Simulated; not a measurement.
A relaxation computed with an electronic-structure code, from input to last step.

```yaml
crystal:
  lattice:
    - [4.4684351733, 0.0, 0.0]
    - [0.0, 4.4684351733, 0.0]
    - [0.0, 0.0, 7.4124295393]
  atoms:
    - { symbol: Ca, position: [0.0, 0.5, 0.353] }
    - { symbol: Ca, position: [0.5, 0.0, 0.647] }
    - { symbol: In, position: [0.0, 0.0, 0.0] }
    - { symbol: In, position: [0.5, 0.5, 0.0] }
    - { symbol: Au, position: [0.0, 0.5, 0.7783] }
    - { symbol: Au, position: [0.5, 0.0, 0.2217] }
basis:
  ecutwfc: 420
kpoints:
  mp_grid: { grid: [4, 4, 4] }
hamiltonian:
  xc: pbesol
scf:
  occupations: { method: gaussian, width: 0.1 }
  lower_state_search: "off"
output:
  forces: true
  stress: true
  eigenvalues: true
relax:
  adjacent_minimum: "off"
  f_tol: 0.04
  max_steps: 70
  cell: { stress_tol: 0.4 }
```

```bash
dft run input.yaml --threads 1 --pin off --max-ram 2560MiB --backend cpu --events-out ev --progress --plain --runs-dir out
```

Method: DFT PBEsol, scalar-relativistic, plane waves, PAW.

Of 7 frames 6 are shown, positions in Å and forces in eV/Å; the SCF threshold varies from step to step. Steps run on the plane waves of an earlier cell, with a Pulay correction in the pressure. The basis is chosen afresh for the last frame, the zero of the energies, and at times for earlier ones too; energy and pressure can step there, also at an unchanged geometry. Where two frames share a geometry here, they differ by under 2 meV/atom and 0.3 GPa. The mark taken_back stands on steps that the optimiser undid.

```xyz
6
Lattice="4.4684 0.0000 0.0000 0.0000 4.4684 0.0000 0.0000 0.0000 7.4124" Properties=species:S:1:pos:R:3:forces:R:3 pbc="T T T" step=1 free_energy_over_end_meV_per_atom=48.40 pressure_GPa=0.30
Ca    0.0000    2.2342    2.6166    0.0000    0.0000   -0.0086
Ca    2.2342    0.0000    4.7958    0.0000    0.0000    0.0086
In    0.0000    0.0000    0.0000    0.0000    0.0000    0.0000
In    2.2342    2.2342    0.0000    0.0000    0.0000    0.0000
Au    0.0000    2.2342    5.7691    0.0000    0.0000   -0.8265
Au    2.2342    0.0000    1.6433    0.0000    0.0000    0.8265
6
Lattice="4.4602 0.0000 0.0000 0.0000 4.4602 0.0000 0.0000 0.0000 7.3868" Properties=species:S:1:pos:R:3:forces:R:3 pbc="T T T" step=2 free_energy_over_end_meV_per_atom=23.69 pressure_GPa=-0.80
Ca    0.0000    2.2301    2.5849    0.0000    0.0000    0.0227
Ca    2.2301    0.0000    4.8019    0.0000    0.0000   -0.0227
In    0.0000    0.0000    0.0000    0.0000    0.0000    0.0000
In    2.2301    2.2301    0.0000    0.0000    0.0000    0.0000
Au    0.0000    2.2301    5.5577    0.0000    0.0000    0.0285
Au    2.2301    0.0000    1.8291    0.0000    0.0000   -0.0285
6
Lattice="4.3653 0.0000 0.0000 0.0000 4.3653 0.0000 0.0000 0.0000 7.5113" Properties=species:S:1:pos:R:3:forces:R:3 pbc="T T T" step=3 free_energy_over_end_meV_per_atom=12.73 pressure_GPa=0.37
Ca    0.0000    2.1827    2.6413    0.0000    0.0000   -0.0386
Ca    2.1827    0.0000    4.8701    0.0000    0.0000    0.0386
In    0.0000    0.0000    0.0000    0.0000    0.0000    0.0000
In    2.1827    2.1827    0.0000    0.0000    0.0000    0.0000
Au    0.0000    2.1827    5.5932    0.0000    0.0000    0.1011
Au    2.1827    0.0000    1.9182    0.0000    0.0000   -0.1011
6
Lattice="4.2375 0.0000 0.0000 0.0000 4.2375 0.0000 0.0000 0.0000 7.8721" Properties=species:S:1:pos:R:3:forces:R:3 pbc="T T T" step=4 free_energy_over_end_meV_per_atom=1.79 pressure_GPa=1.04
Ca    0.0000    2.1187    2.7600    0.0000    0.0000    0.1178
Ca    2.1187    0.0000    5.1121    0.0000    0.0000   -0.1178
In    0.0000    0.0000    0.0000    0.0000    0.0000    0.0000
In    2.1187    2.1187    0.0000    0.0000    0.0000    0.0000
Au    0.0000    2.1187    5.8067    0.0000    0.0000    0.0550
Au    2.1187    0.0000    2.0654    0.0000    0.0000   -0.0550
6
Lattice="4.2617 0.0000 0.0000 0.0000 4.2617 0.0000 0.0000 0.0000 8.0458" Properties=species:S:1:pos:R:3:forces:R:3 pbc="T T T" step=5 free_energy_over_end_meV_per_atom=2.34 pressure_GPa=-1.05 taken_back
Ca    0.0000    2.1308    2.8740    0.0000    0.0000   -0.1500
Ca    2.1308    0.0000    5.1719    0.0000    0.0000    0.1500
In    0.0000    0.0000    0.0000    0.0000    0.0000    0.0000
In    2.1308    2.1308    0.0000    0.0000    0.0000    0.0000
Au    0.0000    2.1308    5.9459    0.0000    0.0000    0.0448
Au    2.1308    0.0000    2.1000    0.0000    0.0000   -0.0448
6
Lattice="4.2579 0.0000 0.0000 0.0000 4.2579 0.0000 0.0000 0.0000 7.9371" Properties=species:S:1:pos:R:3:forces:R:3 pbc="T T T" step=7 free_energy_over_end_meV_per_atom=0.00 pressure_GPa=-0.09
Ca    0.0000    2.1290    2.8053    0.0000    0.0000    0.0003
Ca    2.1290    0.0000    5.1318    0.0000    0.0000   -0.0003
In    0.0000    0.0000    0.0000    0.0000    0.0000    0.0000
In    2.1290    2.1290    0.0000    0.0000    0.0000    0.0000
Au    0.0000    2.1290    5.8764    0.0000    0.0000    0.0002
Au    2.1290    0.0000    2.0607    0.0000    0.0000   -0.0002
```

The start puts this composition into another compound's structure type, which needn't suit it. At the end the space group is P4/nmm (tolerance 0.05 Å).

It took 62 s on 1 thread of Oxide Virtual Turin-like Processor (Zen 5) (shared host), peak memory 0.51 GiB.

The k mesh is coarse. Spin–orbit coupling is left out, which can shift energies with elements as heavy as these.